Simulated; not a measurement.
**NiS2: a single-point run**

Aim: a sound single-point run of NiS2. The structure is shown as the input types it. The cell is built on a prototype (CdCl2 type) and needn't be the phase found in nature.

Program: an electronic-structure code. Level of theory: density functional or hybrid calculation with the settings of its input, plane waves (as first typed). These are calculated values, not measurements.

4 further runs of the same task are left out: 1 for a known fault of the program, 3 that didn't finish.

## 1. The structure to begin with

Symmetry: R-3m, No. 166, trigonal system. The conventional cell has a = 3.310 Å, b = 3.310 Å, c = 15.934 Å, α = 90.00°, β = 90.00°, γ = 120.00°. Around Ni (site symmetry -3m) lie 6 S at 2.25 Å. Around S (site symmetry 3m) lie 3 Ni at 2.25 Å.

Coordinates:

```xyz
3
Lattice="1.6551 0.9556 5.3112 -1.6551 0.9556 5.3112 0.0000 -1.9111 5.3112" Properties=species:S:1:pos:R:3 pbc="T T T"
Ni    0.0000    0.0000    0.0000
S     0.0000    0.0000    4.1327
S     0.0000    0.0000   11.8010
```

## 2. Input and run

Contents of input.yaml:

```yaml
crystal:
  lattice:
    - [1.6550653282, 0.9555524128, 5.3112369122]
    - [-1.6550653282, 0.9555524128, 5.3112369122]
    - [0.0, -1.9111048255, 5.3112369122]
  atoms:
    - { symbol: Ni, position: [0.0, 0.0, 0.0] }
    - { symbol: S, position: [0.2593667116, 0.2593667116, 0.2593667116] }
    - { symbol: S, position: [0.7406332884, 0.7406332884, 0.7406332884] }
kpoints:
  mp_grid: { grid: [4, 4, 4] }
hamiltonian:
  xc: hse06
scf:
  occupations: { method: fermi_dirac, width: 0.02 }
  n_extra_bands: 4
  convergence: { dr2_threshold: 1.0e-20 }
  max_iter: 60
output:
  forces: true
  stress: true
  eigenvalues: true
```

Run with:

```bash
dft run input.yaml --threads 4 --pin off --max-ram 3686MiB --backend cpu --events-out ev --progress --plain --runs-dir out
```

What it wrote (excerpt; [...] marks lines left out):

```text
Warning: output.stress: scf.exx.energy_threshold = 1e-6 eV is looser than the 3e-8 eV advised for a stress under a hybrid functional (1e-8 eV for each atom of the cell: 3). Every SCF of the exchange loop can meet its threshold on dr2 while the loop round them stops early: no threshold on [...]
Warning: RAYON_NUM_THREADS=4 ignored (pool sized by the plan → 4); use --threads N
[...]
scf.n_extra_bands = 4 over 15 filled bands (N_el = 30.0): the run solves 19 bands
[...]
Pseudopotentials: kind: paw
Pseudopotential: Ni, paw, valence charge 18, recommended cutoff 420 eV (normal), Ni.paw
Pseudopotential: S, paw, valence charge 6, recommended cutoff 420 eV (normal), S.paw
Functional definition: HSE06
[...]
Crystal: 3 atoms, lattice volume = 50.398 Å³
Basis set: ecut = 420 eV, 1019 PW (Γ), FFT grids on a1−a3, a2−a3, a3, exchange–correlation on 48×48×80 points (8 copies of the dense FFT grid, shifted against one another)
Bands: 19, of which v1, the nominal top of the filled ones, is band 15 counted from 1 (14 counted from 0)
Symmetry: 12 space group operations
Space group: R-3m (ITA 166), of the structure as read, at distance tolerance 3.7e-5 Å
k-points: 13 of 64
[...]
SCF iter   1: F=—  HF=-7644.492026 eV  |F-HF|=—  |Δ(HF+E_count)|=         —  Δρ=1.56e-2  dr2=9.63e-2  ethr=1.77e-3  ⟨swp⟩=10.2  Hψ=1202  notcnv=0
[...]
Frozen-core exchange: fock
[...]
SCF 2 stopped early in 7 iterations: F = -7643.437257 eV  dr2 = 6.72e-6
[...]
hybrid outer 1: dexx = +5.854e-2 eV, tail = 1.27e-4 eV
[...]
Frozen-core exchange: fock
[...]
hybrid outer 2: dexx = +1.469e-6 eV, tail = 1.40e-7 eV, Δε = 5.54e-3 eV (about 2.30e-4 eV left of the loop's levels), ΔF = 2.67e-3 eV/Å (tail 1.49e-3)
[...]
Frozen-core exchange: fock
[...]
SCF iter  21: F=-7643.437099 eV  HF=-7643.437099 eV  |F-HF|=2.73e-12  |Δ(HF+E_count)|=  9.09e-13  Δρ=2.87e-12  dr2=3.51e-21  ethr=1.00e-12  ⟨swp⟩=2.0  Hψ=443  notcnv=0
[...]
hybrid outer 3: dexx = +5.872e-9 eV, tail = 8.68e-11 eV, Δε = 2.72e-4 eV (about 7.07e-6 eV left of the loop's levels), ΔF = 4.52e-5 eV/Å (tail 1.90e-5)
hybrid SCF converged: 3 outer / 58 inner (+28 warm-up), last move |dexx| = 5.87e-9 eV, tail = 8.68e-11 eV
Stability not checked: this state was not tested for a lower state beside it, because the functional holds exact exchange (a hybrid, or Hartree-Fock), whose exchange loop this test does not read (fock_operator; see scf.lower_state_search)
Free energy (F): -7643.437099 eV
Frozen-core exchange: fock
[...]
E sigma→0 (E₀):  -7643.436254 eV
Entropy (-TS):   -0.001691 eV (-0.564 meV/atom)
Fermi energy:    8.665280 eV
[...]
--- Forces (eV/Å), atoms counted from 1 ---
  atom   1  Ni     0.00000000    -0.00000000     0.00000000
  atom   2  S     -0.00000000     0.00000000     0.19619086
  atom   3  S      0.00000000    -0.00000000    -0.19619086
[...]
--- Stress (GPa, compression-positive) ---
       -0.511643      -0.000000       0.000000
       -0.000000      -0.511643       0.000000
        0.000000       0.000000      -0.047110
  P = ⅓ Tr σ = -0.3568 GPa (-3.568 kbar)
--- Band table (eV; the first three rows and the last of 13) ---
  k-point 0: bands = ["-102.1642", "-60.9409", "-60.9409", "-60.8459", "-8.6009", "-5.5647", "1.1059", "2.6707", "2.6707", "3.9926", "3.9926", "4.9644", "8.1389", "8.1389", "8.8521", "10.4634", "10.4634", "14.9311", "16.7482"]
[...]
```

It took 30 s on 4 threads of an x86-64 CPU, shared host; peak memory 0.82 GiB.

## 3. Checking the result

The run converged and reported no error, with warnings (filled band counts differ across k points, stress exchange threshold loose). Its log warns: «output.stress: scf.exx.energy_threshold = 1e-6 eV is looser than the 3e-8 eV advised for a stress under a hybrid functional (1e-8 eV for each atom of the cell: 3) ...»

The suspect setting: scf.convergence.dr2_threshold is 1.0e-20. The risk: threshold needlessly tight. Once met, so tight a threshold does no harm; it costs cycles.

Run again and compare: delete scf.convergence.dr2_threshold (the default then holds).

## 4. A check with that setting changed

Besides the cure, the input differs in scf.max_iter.

input.yaml, as its differences from that of step 2:

```diff
@@ -16,4 +16,2 @@
   n_extra_bands: 4
-  convergence: { dr2_threshold: 1.0e-20 }
-  max_iter: 60
 output:
```

Run with:

```bash
dft run input.yaml --threads 4 --pin off --max-ram 3686MiB --backend cpu --events-out ev --progress --plain --runs-dir out
```

Excerpt of the output:

```text
[...]
Basis set: ecut = 420 eV, 1019 PW (Γ), FFT grids on a1−a3, a2−a3, a3, exchange–correlation on 48×48×80 points (8 copies of the dense FFT grid, shifted against one another)
[...]
k-points: 13 of 64
[...]
SCF iter   1: F=—  HF=-7644.492026 eV  |F-HF|=—  |Δ(HF+E_count)|=         —  Δρ=1.56e-2  dr2=9.63e-2  ethr=1.77e-3  ⟨swp⟩=10.2  Hψ=1202  notcnv=0
preconditioner: auto → none  [insulator: Δε(μ)=0.123 eV  Ē_g=8.976 eV  σ=0.020 eV  W_gap=0.82  n_scr=16 (ndim 8)  ℏωp=24.5 eV  f_vac=0.030  D(μ)=1.36/eV (n_scr^D=2)]
SCF iter   2: F=—  HF=-7644.661867 eV  |F-HF|=—  |Δ(HF+E_count)|=   1.70e-1  Δρ=7.36e-2  dr2=2.20e0  ethr=3.21e-4  ⟨swp⟩=4.6  Hψ=809  notcnv=0  defer=1  recentre
[...]
SCF iter   3: F=—  HF=-7643.437099 eV  |F-HF|=—  |Δ(HF+E_count)|=  6.33e-10  Δρ=4.63e-6  dr2=8.79e-9  ethr=1.07e-11  ⟨swp⟩=4.1  Hψ=672  notcnv=0  defer=1
SCF iter   4: F=-7643.437099 eV  HF=-7643.437099 eV  |F-HF|=2.38e-10  |Δ(HF+E_count)|=   1.17e-9  Δρ=9.46e-7  dr2=2.90e-10  ethr=1.07e-11  ⟨swp⟩=3.2  Hψ=485  notcnv=0  defer=3
[...]
Free energy (F): -7643.437099 eV
[...]
E sigma→0 (E₀):  -7643.436254 eV
[...]
Fermi energy:    8.665284 eV
[...]
  P = ⅓ Tr σ = -0.3568 GPa (-3.568 kbar)
[...]
```

Wall time 24 s (4 threads of an x86-64 CPU, shared host); peak memory 0.8 GiB.

| run | ending | energy change | pressure (GPa) | gap (eV) | force (eV/Å) | cycles | time |
| --- | --- | --- | --- | --- | --- | --- | --- |
| first try | converged | 0.0 meV/atom | -0.4 | 0.00 | 0.20 | 86 | 30 s |
| second try | converged | 0 | -0.4 | 0.00 | 0.20 | 27 | 24 s |

## 5. Results

| quantity | value |
| --- | --- |
| first try | converged, 86 SCF cycles |
| setting under test | dr2_threshold 1.0e-20 |
| second try | converged, 27 SCF cycles |
| energy (zero set by the potentials) | -7643.4371 eV |
| pressure | -0.36 GPa |
| gap on the mesh | none (metal on this mesh) |
| largest force | 0.196 eV/Å |

What this shows: Both runs end at the same energy: the doubtful setting did not spoil the result here, but it cost 86 cycles against 27. The largest force in the second run is 0.196 eV/Å, so the atoms are not at their relaxed places. The reference leaves spin out although Ni can carry a moment, so its state need not be the lowest.
